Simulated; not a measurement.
Method: DFT PBE, scalar-relativistic, plane waves, PAW. All cells share a 420 eV cutoff and Γ-centred k meshes spaced at most about 0.3 Å⁻¹ (about 0.25 or finer for metals, 2π included). No spin polarisation.

Temperature and zero-point effects are left out.

Compare these two cells of SiCl5, each relaxed at this level.

A.

```cif
data_structure
_symmetry_space_group_name_H-M 'P-62m'
_symmetry_Int_Tables_number 189
_cell_length_a 6.3830
_cell_length_b 6.3830
_cell_length_c 5.7538
_cell_angle_alpha 90.000
_cell_angle_beta 90.000
_cell_angle_gamma 120.000
_cell_volume 203.02
loop_
_atom_site_label
_atom_site_type_symbol
_atom_site_symmetry_multiplicity
_atom_site_Wyckoff_symbol
_atom_site_fract_x
_atom_site_fract_y
_atom_site_fract_z
_atom_site_occupancy
Si1 Si 1 a 0.00000 0.00000 0.00000 1
Cl1 Cl 2 d 0.33333 0.66667 0.50000 1
Cl2 Cl 3 f 0.30601 0.00000 0.00000 1
```

B.

```cif
data_structure
_symmetry_space_group_name_H-M 'Pm'
_symmetry_Int_Tables_number 6
_cell_length_a 6.4008
_cell_length_b 7.3362
_cell_length_c 7.3314
_cell_angle_alpha 90.000
_cell_angle_beta 100.740
_cell_angle_gamma 90.000
_cell_volume 338.23
loop_
_atom_site_label
_atom_site_type_symbol
_atom_site_symmetry_multiplicity
_atom_site_Wyckoff_symbol
_atom_site_fract_x
_atom_site_fract_y
_atom_site_fract_z
_atom_site_occupancy
Si1 Si 1 a 0.42080 0.00000 0.35409 1
Cl1 Cl 1 a 0.09952 0.00000 0.31591 1
Cl2 Cl 1 a 0.18039 0.00000 0.80975 1
Cl3 Cl 2 c 0.54768 0.22752 0.48747 1
Cl4 Cl 1 a 0.50756 0.00000 0.09356 1
```

**Question.** Which is lower in energy, and by how much?

**Answer.** B is lower, by 0.47 eV/atom. A has space group P-62m (No. 189), 33.8 Å³/atom and no gap on its mesh; B has space group Pm (No. 6), 56.4 Å³/atom and no gap. Counting Cl atoms around Si (those within 1.25 times the shortest such distance or 1.15 times the sum of covalent radii, 1.27 where that leaves under three), A has Si 3 and B has Si 4. Both come from invented guesses. The lowest form computed isn't among them: it has space group P-3m1 (No. 164), 43.5 Å³/atom and lies 253 meV/atom below the best shown.

No dispersion correction is applied, so the spacing and binding between layers, chains or molecules are poorly described (P-62m, Pm), and this can change margins and order among such cells. In P-62m, Pm an odd number of electrons in the primitive cell allows no gap without spin; a larger cell or a magnetic state could open one. A magnetic state wasn't ruled out in cells without spin, among them P-62m, Pm. Cells relaxed within their symmetry can be saddle points. Some candidate types were left out of the draw beforehand, so a known form may be missing.
